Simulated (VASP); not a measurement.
# BN in VASP: notebook

The runs below take BN through single point, with LDA.

Everything below comes from runs of VASP 6.6.1. Logs are shortened: lines on timing, memory, paths and dates and some standing lists are left out, and cuts for length are marked.

## Step 1: Starting point

The cell holds a slab with vacuum, 2 atoms: a = 2.589 Å, b = 2.589 Å, c = 28.000 Å, α = 90.00°, β = 90.00°, γ = 120.00°.

The cell was built by a generator and needn't be a form met in nature.

## Step 2: Single point, LDA

Input file INCAR:

```
PREC = Accurate
ENCUT = 520
EDIFF = 1E-7
ISMEAR = 0
SIGMA = 0.02
LREAL = False
LASPH = True
NELM = 60
ALGO = Normal
ISIF = 2
LWAVE = False
LCHARG = True
LDIPOL = True
IDIPOL = 3
DIPOL = 0.5 0.5 0.500
LELF = True
LVHAR = True
LVACPOTAV = True
NBANDS = 11
```

Input file KPOINTS:

```
Automatic mesh
0
Gamma
  12 12 1
```

Input file POSCAR:

```
BN
1.0
    2.5890000000      0.0000000000      0.0000000000
   -1.2945000000      2.2421397704      0.0000000000
    0.0000000000      0.0000000000     28.0000000000
B N
1 1
Direct
    0.3333333333      0.6666666667      0.5153035714
    0.6666666667      0.3333333333      0.4846964286
```

Potentials or basis: VASP PAW LDA potentials, release 64 (B, N).

Command:

```bash
cat potpaw_LDA.64/B/POTCAR potpaw_LDA.64/N/POTCAR > POTCAR
mpirun -np 1 vasp_std > vasp.out
```

OUTCAR:

```text
PREC = Accurate
   ENCUT = 520
   EDIFF = 1E-7
   ISMEAR = 0
   LREAL = False
   LASPH = True
   NELM = 60
   ISIF = 2

 ion  position               nearest neighbor table
   1  0.333  0.667  0.515-   2 1.72   2 1.72   2 1.72
   2  0.667  0.333  0.485-   1 1.72   1 1.72   1 1.72

  LATTYP: Found a hexagonal cell.
 ALAT       =     2.5890000000
 C/A-ratio  =    10.8149864813

  Lattice vectors:

 A1 = (   2.5890000000,   0.0000000000,   0.0000000000)
 A2 = (  -1.2945000000,   2.2421397704,   0.0000000000)
 A3 = (   0.0000000000,   0.0000000000,  28.0000000000)

Analysis of symmetry for initial positions (statically):
=====================================================================
 Subroutine PRICEL returns:
 Original cell was already a primitive cell.

 Routine SETGRP: Setting up the symmetry group for a
 hexagonal supercell.

 Subroutine GETGRP returns: Found  6 space group operations
 (whereof  6 operations were pure point group operations)
 out of a pool of 24 trial point group operations.

The static configuration has the point symmetry C_3v.

Analysis of symmetry for dynamics (positions and initial velocities):
=====================================================================
 Subroutine PRICEL returns:
 Original cell was already a primitive cell.

 Routine SETGRP: Setting up the symmetry group for a
 hexagonal supercell.

 Subroutine GETGRP returns: Found  6 space group operations
 (whereof  6 operations were pure point group operations)
 out of a pool of 24 trial point group operations.

The dynamic configuration has the point symmetry C_3v.

 Subroutine INISYM returns: Found  6 space group operations
 (whereof  6 operations are pure point group operations),
 and found     1 'primitive' translations

----------------------------------------------------------------------------------------

                                     Primitive cell

  volume of cell :     162.5372

  direct lattice vectors                    reciprocal lattice vectors
     2.589000000  0.000000000  0.000000000     0.386249517  0.223001263  0.000000000
    -1.294500000  2.242139770  0.000000000     0.000000000  0.446002525  0.000000000
     0.000000000  0.000000000 28.000000000     0.000000000  0.000000000  0.035714286

  length of vectors
     2.589000000  2.589000000 28.000000000     0.446002525  0.446002525  0.035714286

  position of ions in fractional coordinates (direct lattice)
     0.333333333  0.666666667  0.515303571
     0.666666667  0.333333333  0.484696429

  ion indices of the primitive-cell ions
   primitive index   ion index
                 1           1
                 2           2

----------------------------------------------------------------------------------------

 KPOINTS: Automatic mesh

Automatic generation of k-mesh.
 Grid dimensions read from file:
 generate k-points for:   12   12    1

 Generating k-lattice:

  Cartesian coordinates                     Fractional coordinates (reciprocal lattice)
     0.032187460  0.018583439  0.000000000     0.083333333  0.000000000  0.000000000
     0.000000000  0.037166877  0.000000000     0.000000000  0.083333333  0.000000000
     0.000000000  0.000000000  0.035714286     0.000000000  0.000000000  1.000000000

  Length of vectors
     0.037166877  0.037166877  0.035714286

  Shift w.r.t. Gamma in fractional coordinates (k-lattice)
     0.000000000  0.000000000  0.000000000

 Subroutine IBZKPT returns following result:
 ===========================================

 Found     19 irreducible k-points:

 Following reciprocal coordinates:
            Coordinates               Weight
  0.000000  0.000000  0.000000      1.000000
  0.083333 -0.000000  0.000000      6.000000
  0.166667  0.000000  0.000000      6.000000
  0.250000  0.000000  0.000000      6.000000
  0.333333  0.000000  0.000000      6.000000
  0.416667 -0.000000  0.000000      6.000000
[... 11 lines left out ...]
  0.333333  0.250000  0.000000     12.000000
  0.333333  0.333333  0.000000      2.000000
   k-points           NKPTS =     19   k-points in BZ     NKDIM =     19   number of bands    NBANDS=     11
   number of dos      NEDOS =    301   number of ions     NIONS =      2
   total plane-waves  NPLWV =  84000
   dimension x,y,z NGX =    20 NGY =   20 NGZ =  210
   dimension x,y,z NGXF=    40 NGYF=   40 NGZF=  420
   ions per type =               1   1
   NGX,Y,Z   is equivalent  to a cutoff of  12.84, 12.84, 12.47 a.u.
   NGXF,Y,Z  is equivalent  to a cutoff of  25.68, 25.68, 24.94 a.u.
 SYSTEM =  unknown system
   PREC   = accura    normal or accurate (medium, high low for compatibility)
   ISTART =      0    job   : 0-new  1-cont  2-samecut
   ICHARG =      2    charge: 1-file 2-atom 10-const
   ISPIN  =      1    spin polarized calculation?
   LNONCOLLINEAR =      F non collinear calculations
   LSORBIT =      F    spin-orbit coupling
   LASPH  =      T    aspherical Exc in radial PAW
   ENCUT  =  520.0 eV  38.22 Ry    6.18 a.u.   4.81  4.81 52.06*2*pi/ulx,y,z
   NELM   =     60;   NELMIN=  2; NELMDL= -5     # of ELM steps
   EDIFF  = 0.1E-06   stopping-criterion for ELM
   LREAL  =      F    real-space projection
   EDIFFG = 0.1E-05   stopping-criterion for IOM
   NSW    =      0    number of steps for IOM
   IBRION =     -1    ionic relax: 0-MD 1-quasi-New 2-CG
   NFREE  =      0    steps in history (QN), initial steepest desc. (CG)
   ISIF   =      2    stress and relaxation
   ISYM   =      2    0-nonsym 1-usesym 2-fastsym
   POTIM  = 0.5000    time-step for ionic-motion
   TEBEG  =    0.0;   TEEND  =   0.0 temperature during run
   PSTRESS=    0.0 pullay stress
   NELECT =       8.0000    total number of electrons
   NUPDOWN=      -1.0000    fix difference up-down
   EMIN   =  10.00;   EMAX   =-10.00  energy-range for DOS
   EFERMI =   0.00;   METHOD = LEGACY
   ISMEAR =     0;   SIGMA  =   0.02  broadening in eV -4-tet -1-fermi 0-gaus
   EFERMI_NEDOS =   21; number of points for ismear=-14 and -15
   IALGO  =     38    algorithm
   IMIX   =      4    mixing-type and parameters
     AMIX     =   0.40;   BMIX     =  1.00
     AMIX_MAG =   1.60;   BMIX_MAG =  1.00
  volume/ion in A,a.u.               =      81.27       548.43
  Fermi-wavevector in a.u.,A,eV,Ry     =   0.599958  1.133756  4.897405  0.359949
  Thomas-Fermi vector in A             =   1.651635
   LORBIT       =      0    0 simple, 1 ext, 2 COOP (PROOUT), +10 PAW based schemes
   GGA     = CA    functional components
   LHFCALC =     F    Hartree Fock is set to
   AEXX    =    0.0000 exact exchange contribution
   IVDW    =     0    specifies the selected vdW correction
   LEPSILON=     F    determine dielectric tensor
   LRPA    =     F    only Hartree local field effects (RPA)
 non-spin polarized calculation
 Gauss-broadening in eV      SIGMA  =   0.02
  energy-cutoff  :      520.00
  volume of cell :      162.54
 maximum number of plane-waves:      4408
 NGX is ok and might be reduce to    20
   NGX =  9   NGY =  9   NGZ =105

 dipolmoment           0.000000      0.000000      0.000000 electrons x Angstroem

 number of electron       8.0000000 magnetization

 dipolmoment           0.000000      0.000000     -0.096772 electrons x Angstroem

 Free energy of the ion-electron system (eV)
  ---------------------------------------------------
  ext. energy  EPLUGINS =         0.00000000
  ---------------------------------------------------
  free energy    TOTEN  =       -13.83218086 eV

  energy without entropy =      -13.83128970  energy(sigma->0) =      -13.83173528

 E-fermi :  -4.5174     XC(G=0):  -1.7681

 val. band max:       -4.5240639560   @ k =   0.0833  -0.0000   0.0000
 cond. band min:      -4.5169536609   @ k =   0.0833   0.0833   0.0000
 fundamental gap:      0.0071102951
 Fermi energy:        -4.5174374156

 k-point     1 :       0.0000    0.0000    0.0000
  band No.  band energies     occupation
      1     -21.0672      2.00000
      2     -10.8002      2.00000
      3      -4.8931      2.00000
      4      -3.9557      0.00000
      5      -3.9557      0.00000
      6      -0.8344      0.00000
      7      -0.1172      0.00000
      8       0.7508      0.00000
      9       1.9280      0.00000
     10       2.4086      0.00000
     11       2.8500      0.00000

 k-point     2 :       0.0833   -0.0000    0.0000
  band No.  band energies     occupation
      1     -20.9289      2.00000
      2     -10.6483      2.00000
      3      -4.8509      2.00000
      4      -4.5241      1.36062
      5      -4.1607      0.00000
      6      -0.6361      0.00000
      7       0.0879      0.00000
      8       0.9541      0.00000
      9       2.1330      0.00000
     10       2.5908      0.00000
     11       3.0520      0.00000

 k-point     3 :       0.1667    0.0000    0.0000
  band No.  band energies     occupation
      1     -20.5217      2.00000
      2     -10.2037      2.00000
      3      -6.1786      2.00000
      4      -4.6656      2.00000
      5      -4.4277      0.00000
      6      -0.0474      0.00000
      7       0.7019      0.00000
      8       1.5607      0.00000
      9       2.7429      0.00000
     10       2.9386      0.00000
     11       3.4500      0.00000

 k-point     4 :       0.2500    0.0000    0.0000
  band No.  band energies     occupation
      1     -19.8731      2.00000
      2      -9.5340      2.00000
      3      -8.0154      2.00000
      4      -5.2600      2.00000
      5      -4.0184      0.00000
      6       0.9001      0.00000
      7       1.7117      0.00000
      8       2.2783      0.00000
      9       2.6063      0.00000
     10       3.7572      0.00000
     11       4.2277      0.00000

 k-point     5 :       0.3333    0.0000    0.0000
  band No.  band energies     occupation
      1     -19.0533      2.00000
      2     -10.0580      2.00000
      3      -8.4159      2.00000
      4      -5.7773      2.00000
      5      -3.7234      0.00000
      6       1.2600      0.00000
      7       2.3906      0.00000
      8       3.1653      0.00000
      9       3.9736      0.00000
     10       5.0299      0.00000
     11       5.1031      0.00000
[... 141 lines left out ...]
 k-point    16 :       0.4167    0.1667    0.0000
  band No.  band energies     occupation
      1     -17.6219      2.00000
      2     -11.6915      2.00000
      3      -8.0456      2.00000
      4      -6.6992      2.00000
      5      -3.7482      0.00000
      6       0.8963      0.00000
      7       3.9196      0.00000
      8       6.1440      0.00000
      9       6.5701      0.00000
     10       7.2259      0.00000
     11       7.8331      0.00000

 k-point    17 :       0.2500    0.2500    0.0000
  band No.  band energies     occupation
      1     -18.0026      2.00000
      2     -10.6640      2.00000
      3      -8.5842      2.00000
      4      -7.1648      2.00000
      5      -3.4695      0.00000
      6       1.4448      0.00000
      7       3.1753      0.00000
      8       4.7011      0.00000
      9       5.4500      0.00000
     10       6.2460      0.00000
     11       7.1448      0.00000

 k-point    18 :       0.3333    0.2500    0.0000
  band No.  band energies     occupation
      1     -17.4825      2.00000
      2     -11.1363      2.00000
      3      -9.2574      2.00000
      4      -6.5757      2.00000
      5      -3.4921      0.00000
      6       0.7937      0.00000
      7       3.4758      0.00000
      8       6.4108      0.00000
      9       7.3018      0.00000
     10       7.5356      0.00000
     11       8.2223      0.00000

 k-point    19 :       0.3333    0.3333    0.0000
  band No.  band energies     occupation
      1     -17.2884      2.00000
      2     -10.7817      2.00000
      3     -10.1163      2.00000
      4      -6.3559      2.00000
      5      -3.4005      0.00000
      6       0.4843      0.00000
      7       3.4957      0.00000
      8       7.5171      0.00000
      9       8.1164      0.00000
     10       8.6080      0.00000
     11       8.8829      0.00000

------------------------ aborting loop because EDIFF is reached ----------------------------------------

  FORCE on cell =-STRESS in cart. coord.  units (eV):
  Direction    XX          YY          ZZ          XY          YZ          ZX
  --------------------------------------------------------------------------------------
  -------------------------------------------------------------------------------------
  Total       -3.0302820     -3.0302820     -8.6040096      0.0000000      0.0000000     -0.0000000
  in kB      -29.8703881    -29.8703881    -84.8122737      0.0000000      0.0000000     -0.0000000
  external PRESSURE =     -48.1843500 kB  Pullay stress =       0.0000000 kB

 VOLUME and BASIS-vectors are now :
 -----------------------------------------------------------------------------
  energy-cutoff  :      520.00
  volume of cell :      162.54
      direct lattice vectors                 reciprocal lattice vectors
     2.589000000  0.000000000  0.000000000     0.386249517  0.223001263  0.000000000
    -1.294500000  2.242139770  0.000000000     0.000000000  0.446002525  0.000000000
     0.000000000  0.000000000 28.000000000     0.000000000  0.000000000  0.035714286

 POSITION                                       TOTAL-FORCE (eV/Angst)
 -----------------------------------------------------------------------------------
     -0.00000      1.49476     14.42850        -0.000000      0.000000    -10.026781
      1.29450      0.74738     13.57150         0.000000     -0.000000     10.026781
 -----------------------------------------------------------------------------------
    total drift:                               -0.000000      0.000000      0.000060

  FREE ENERGIE OF THE ION-ELECTRON SYSTEM (eV)
  ---------------------------------------------------
  free  energy   TOTEN  =       -13.8321808608 eV

  energy  without entropy=      -13.8312897005  energy(sigma->0) =      -13.83173528

 vacuum level on the upper side and lower side of the slab        -0.476         2.540
```

Wall time 59 s (1 thread of Intel Xeon Platinum 8375C at 2.90GHz (Ice Lake), shared host); peak memory 0.23 GiB.

Results:

- Free energy: -13.8322 eV
- Largest force: 10.027 eV/Å
- Band gap on the k mesh: none (metal or under the smearing width)
- Work function of the upper face: 4.04 eV
- Work function of the lower face: 7.06 eV

Forces on the atoms (eV/Å):
```
B     0.000   0.000 -10.027
N     0.000   0.000  10.027
```

## Step 3: Single point, LDA

This run uses another cell than the first one, of 72.48 Å³/atom, 0.892 times its volume.

Input file INCAR:

```
  PREC = Accurate
  ENCUT = 520
  EDIFF = 1E-7
  ISMEAR = 0
  SIGMA = 0.02
  LREAL = F
  LASPH = T
  NELM = 80
  ALGO = Normal
  ISIF = 2
  LWAVE = F
  LCHARG = T
  LDIPOL = T
  IDIPOL = 3
  DIPOL = 0.5 0.5 0.500
  GGA = CA
  LELF = T
  LVHAR = T
  LVACPOTAV = T
  NBANDS = 11
```

KPOINTS is that of step 2.

Input file POSCAR:

```
BN
1.0
    2.4450000000      0.0000000000      0.0000000000
   -1.2225000000      2.1174321123      0.0000000000
    0.0000000000      0.0000000000     28.0000000000
B N
1 1
Direct
    0.3333333333      0.6666666667      0.5101964286
    0.6666666667      0.3333333333      0.4898035714
```

Potentials or basis: VASP PAW LDA potentials, release 64 (B, N).

Command:

```bash
cat potpaw_LDA.64/B/POTCAR potpaw_LDA.64/N/POTCAR > POTCAR
mpirun -np 1 vasp_std > vasp.out
```

Run time: 56 s. Hardware: 1 thread of Intel Xeon Platinum 8375C at 2.90GHz (Ice Lake), shared host; peak memory 0.2 GiB.

It converged, with:

| Item | Value |
| --- | --- |
| Free energy | -16.7447 eV |
| Largest force | 8.642 eV/Å |
| Band gap on the k mesh | 0.93 eV, direct |
| Ionisation potential of the upper face | 3.50 eV |

Forces in eV/Å, atoms in the order of the input:
```
B    0.000  0.000 -8.642
N    0.000  0.000  8.642
```

Levels at points of the mesh, in eV from the valence-band top:
```csv
k point,band 1,band 2,band 3,band 4,band 5,band 6,band 7,band 8,band 9
"(0.00, 0.00, 0.00)",-18.07,-6.43,0.00,0.00,0.93,3.58,4.08,4.99,6.17
"(0.50, 0.00, 0.00)",-14.39,-8.96,-2.92,-1.89,1.88,7.71,10.88,11.50,12.07
```

Expect the measured gap to be larger: semilocal functionals such as LDA lack the derivative discontinuity.
